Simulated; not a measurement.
# Calculated with an electronic-structure code: BaVO3, settings compared

Input:

```yaml
crystal:
  lattice:
    - [3.7990771, 0.0, 0.0]
    - [0.0, 3.7990771, 0.0]
    - [0.0, 0.0, 3.7990771]
  atoms:
    - { symbol: V, position: [0.0, 0.0, 0.0], spin: 0.6 }
    - { symbol: O, position: [0.5, 0.0, 0.0] }
    - { symbol: O, position: [0.0, 0.5, 0.0] }
    - { symbol: O, position: [0.0, 0.0, 0.5] }
    - { symbol: Ba, position: [0.5, 0.5, 0.5] }
kpoints:
  mp_grid: { grid: [5, 5, 5], shift: [0, 0, 0] }
magnetization:
  spin_polarized: true
scf:
  occupations: { method: gaussian, width: 0.0697 }
hamiltonian:
  pseudopotentials: { kind: paw }
  xc: pbe
basis:
  ecutwfc: 420
output:
  forces: true
  stress: true
  eigenvalues: true
  write_density: true
  write_potential: true
  elf: true
  volumetric_format: npy
relax:
  max_steps: 40
  cell: {}
```

Run with:

```bash
dft run input.yaml --threads 1 --pin off --max-ram 2560MiB --backend cpu --events-out ev --progress --plain --runs-dir out
```

Origin of the cell: a known structure type with other elements, at an estimated volume, so it need not be a known compound.

Output of this run (shortened):

```
Pseudopotentials: kind: paw
Pseudopotential: V, paw, valence charge 13, recommended cutoff 420 eV (normal), V.paw
Pseudopotential: O, paw, valence charge 6, recommended cutoff 420 eV (normal), O.paw
Pseudopotential: Ba, paw, valence charge 10, recommended cutoff 420 eV (normal), Ba.paw
Functional definition: PBE
  exchange = pbe_x(kappa = kappa, mu = beta*pi^2/3)
  correlation = pbe_c(beta = beta)
Crystal: 5 atoms, lattice volume = 54.832 Å³
Basis set: ecut = 420 eV, 1045 PW (Γ), exchange–correlation on 54×54×54 points (8 copies of the dense FFT grid, shifted against one another)
Bands: 26, of which v1, the nominal top of the filled ones, is band 21 counted from 1 (20 counted from 0)
Symmetry: 48 space group operations
Space group: Pm-3m (ITA 221), of the structure as read, at distance tolerance 3.8e-5 Å
[… 9 lines left out …]
Initial density: superposition of atomic densities (chi_scale 0.1, normalization cell, long waves kept (reshape's long-wave potential 0.00 eV rms))
Starting moments: Σ|m| = 0.6 μB on 1 of 5 sites
Functional: x = pbe(κ = 0.804, μ = 0.219515), c = pbe(β = 0.066725)
SCF iter   1: F=—  HF=-10570.833065 eV  Δρ=2.90e-2  dr2=2.40e0  dr2_m=9.19e-3  M=0.590 μB ∫|m|=0.602 μB
SCF iter   2: F=—  HF=-10569.892240 eV  Δρ=1.99e-2  dr2=1.09e0  dr2_m=6.43e-3  M=0.612 μB ∫|m|=0.623 μB  defer=18
SCF iter   3: F=—  HF=-10569.548920 eV  Δρ=9.94e-3  dr2=1.72e-1  dr2_m=4.49e-3  M=0.675 μB ∫|m|=0.684 μB  defer=18
SCF iter   4: F=—  HF=-10569.660137 eV  Δρ=4.25e-3  dr2=1.31e-2  dr2_m=5.25e-3  M=0.760 μB ∫|m|=0.778 μB  defer=18
SCF iter   5: F=—  HF=-10569.658126 eV  Δρ=1.61e-3  dr2=3.65e-3  dr2_m=5.25e-4  M=0.760 μB ∫|m|=0.783 μB  defer=17
[… 2 lines left out …]
SCF iter   8: F=—  HF=-10569.657629 eV  Δρ=6.84e-5  dr2=8.24e-6  dr2_m=2.03e-8  M=0.760 μB ∫|m|=0.787 μB  defer=17
SCF iter   9: F=—  HF=-10569.657632 eV  Δρ=2.81e-5  dr2=6.08e-7  dr2_m=2.16e-8  M=0.760 μB ∫|m|=0.787 μB  defer=17
SCF iter  10: F=—  HF=-10569.657632 eV  Δρ=1.20e-5  dr2=2.69e-7  dr2_m=1.01e-9  M=0.760 μB ∫|m|=0.787 μB  defer=17
SCF iter  11: F=—  HF=-10569.657632 eV  Δρ=4.93e-6  dr2=3.66e-8  dr2_m=4.54e-10  M=0.760 μB ∫|m|=0.787 μB  defer=17
SCF iter  12: F=-10569.657632 eV  HF=-10569.657632 eV  Δρ=2.06e-6  dr2=8.00e-9  dr2_m=1.80e-11  M=0.760 μB ∫|m|=0.787 μB
relax step   1: F+E_penalty+E_count = -10569.657632 eV  Δ(F+E_penalty+E_count) = +0.000e0 eV  max|allowed force component| = 0.0 eV/Å  Δτ_max = 0.0000 Å  P = +26.577 GPa  Ω = 54.832 Å³  (12 S […]
relax step   2: F+E_penalty+E_count = -10570.121450 eV  Δ(F+E_penalty+E_count) = -4.638e-1 eV  max|allowed force component| = 0.0 eV/Å  Δτ_max = 0.0000 Å  P = +2.170 GPa  Ω = 60.658 Å³  energ […]
relax step   3: F+E_penalty+E_count = -10570.123707 eV  Δ(F+E_penalty+E_count) = -2.257e-3 eV  max|allowed force component| = 0.0 eV/Å  Δτ_max = 0.0000 Å  P = +0.317 GPa  Ω = 61.237 Å³  energ […]
relax step   4: F+E_penalty+E_count = -10570.123428 eV  Δ(F+E_penalty+E_count) = +2.787e-4 eV  max|allowed force component| = 0.0 eV/Å  Δτ_max = 0.0000 Å  P = +0.005 GPa  Ω = 61.337 Å³  energ […]
relax step   5: F+E_penalty+E_count = -10570.172933 eV  Δ(F+E_penalty+E_count) = -4.950e-2 eV  max|allowed force component| = 0.0 eV/Å  Δτ_max = 0.0000 Å  P = +1.273 GPa  Ω = 61.337 Å³  stress off target by 1.27e0 GPa […]
relax step   6: F+E_penalty+E_count = -10570.173103 eV  Δ(F+E_penalty+E_count) = -1.705e-4 eV  max|allowed force component| = 0.0 eV/Å  Δτ_max = 0.0000 Å  P = +0.114 GPa  Ω = 61.746 Å³  energ […]
relax step   7: F+E_penalty+E_count = -10570.172961 eV  Δ(F+E_penalty+E_count) = +1.429e-4 eV  max|allowed force component| = 0.0 eV/Å  Δτ_max = 0.0000 Å  P = +0.004 GPa  Ω = 61.785 Å³  energ […]
relax step   8: F+E_penalty+E_count = -10570.175066 eV  Δ(F+E_penalty+E_count) = -2.105e-3 eV  max|allowed force component| = 0.0 eV/Å  Δτ_max = 0.0000 Å  P = +0.013 GPa  Ω = 61.785 Å³  stress off target by 1.32e-2 GPa […]
SCF 8 converged in 9 iterations: F = -10570.175066 eV  dr2 = 3.56e-11
basis re-selected at this cell: Δ(F+E_penalty+E_count) = -2.105e-3 eV, ΔP = +0.010 GPa vs the last step (what re-selecting the basis moved, of the pressure what is left beyond the Pulay corre […]
SCF converged after 9 iterations
Magnetization: 0.7600 μB (20.8800 up, 20.1200 down)
Absolute magnetization: 0.8338 μB (∫|ρ↑−ρ↓|, with the PAW one-centre terms)
Spin contamination: 0.0110 ħ² per cell (⟨S²⟩ above its minimum at these occupations)
Per-site moments (μB) at R_I (Å): [(0.608879, 0.815370), (-0.010602, 0.815370), (-0.010602, 0.815370), (-0.010602, 0.815370), (-0.000346, 1.153108)]
Free energy (F): -10570.175066 eV
Harris-Foulkes:  -10570.175066 eV  (|F-HF|=3.09e-11)
Internal energy: -10570.169639 eV  (E = F + TS)
E sigma→0 (E₀):  -10570.172352 eV
Entropy (-TS):   -0.005427 eV (-1.085 meV/atom)
Fermi energy:    12.433138 eV
--- Per-component energies (eV) ---
  E_band       = -161.279664
  E_kinetic    = 1031.734305
  E_local      = -2378.562657  (includes V_loc(G=0)·N_el)
  E_nonlocal   = 150.886968
  E_hartree    = 978.336339
  E_xc         = -522.913621
  E_vxc        = -587.556854  (∫ρ·V_xc dr)
  E_paw        = -6809.005974  (= ΣΔE_a)
  E_vpaw       = -334.461845  (= ΣTr[D̂ρ^β])
  E_aug_tail   = 0.007547  (compensation charges beyond the density's cutoff)
  E_ewald      = -3020.652545
  E_smearing   = -0.005427  (= −TS)
  Σ components = -10570.175066   (vs F -10570.175066, Δ=0.00e0)
--- Forces (eV/Å), atoms counted from 1 ---
  atom   1  V      0.000000    -0.000000     0.000000
  atom   2  O      0.000000     0.000000     0.000000
  atom   3  O      0.000000     0.000000     0.000000
  atom   4  O      0.000000     0.000000     0.000000
  atom   5  Ba     0.000000     0.000000    -0.000000
  max |Σ_I F_I| component: 0.0 eV/Å
--- Stress (GPa, compression-positive) ---
        0.013188       0.000000      -0.000000
        0.000000       0.013188       0.000000
       -0.000000       0.000000       0.013188
  P = ⅓ Tr σ = 0.0132 GPa (0.132 kbar)
--- Relaxed structure (6 steps of the walk, 6 accepted, 2 SCFs on fresh bases) ---
  F+E_penalty+E_count = -10570.175066 eV   max|allowed force component| = 0.0 eV/Å   (the final SCF, on the basis selected at the relaxed cell)
  cell:  # Å, volume = 61.7850 Å³
    - [3.953310, 0.0, 0.0]
    - [0.0, 3.953310, 0.0]
    - [0.0, 0.0, 3.953310]
  atoms:
    - { symbol: V, position: [0.0, 0.0, 0.0] }
    - { symbol: O, position: [0.5, 0.0, 0.0] }
    - { symbol: O, position: [0.0, 0.5, 0.0] }
    - { symbol: O, position: [0.0, 0.0, 0.5] }
    - { symbol: Ba, position: [0.5, 0.5, 0.5] }
```

The same input was run again with these changes:

1. `scf.n_extra_bands` default → 8; `kpoints.mp_grid.grid` [5, 5, 5] → [8, 8, 8]
2. `hamiltonian.hubbard` default → { sites: [{ species: V, l: d, u_eff: 5.0 }], double_counting: fll }
3. `basis.xc_grid` default → 4; `kpoints.mp_grid.grid` [5, 5, 5] → [8, 8, 8]
4. `scf.algorithm` default → direct_min

```json
{"run": "base", "end": "converged", "SCF iterations": "73", "volume (Å³/atom)": "12.36", "max force component (eV/Å)": "0.000", "moment (μB)": "0.76", "ΔE(σ→0) (meV/atom)": "0"}
{"run": "1", "end": "converged", "SCF iterations": "75", "volume (Å³/atom)": "12.30", "max force component (eV/Å)": "0.000", "moment (μB)": "0.15", "ΔE(σ→0) (meV/atom)": "-0.72"}
{"run": "2", "end": "converged", "SCF iterations": "210", "volume (Å³/atom)": "12.70", "max force component (eV/Å)": "0.000", "moment (μB)": "1.00", "ΔE(σ→0) (meV/atom)": "–"}
{"run": "3", "end": "converged", "SCF iterations": "74", "volume (Å³/atom)": "12.30", "max force component (eV/Å)": "0.000", "moment (μB)": "0.15", "ΔE(σ→0) (meV/atom)": "-0.72"}
{"run": "4", "end": "converged", "SCF iterations": "68", "volume (Å³/atom)": "12.36", "max force component (eV/Å)": "0.000", "moment (μB)": "0.76", "ΔE(σ→0) (meV/atom)": "0.00"}
```

Energies are compared only where functional, datasets, charge and starting cell are the same.

Caveats of the base run: one start, so the magnetic state may not be the lowest; the k mesh is coarse if the cell is a metal; the relaxation held the start's symmetry, so the end may be a saddle point.

Run 2: the end state was compared with a single point and may differ.

The base run took 20 s of wall time on 1 CPU thread(s) of a shared host, from the program's own first density.
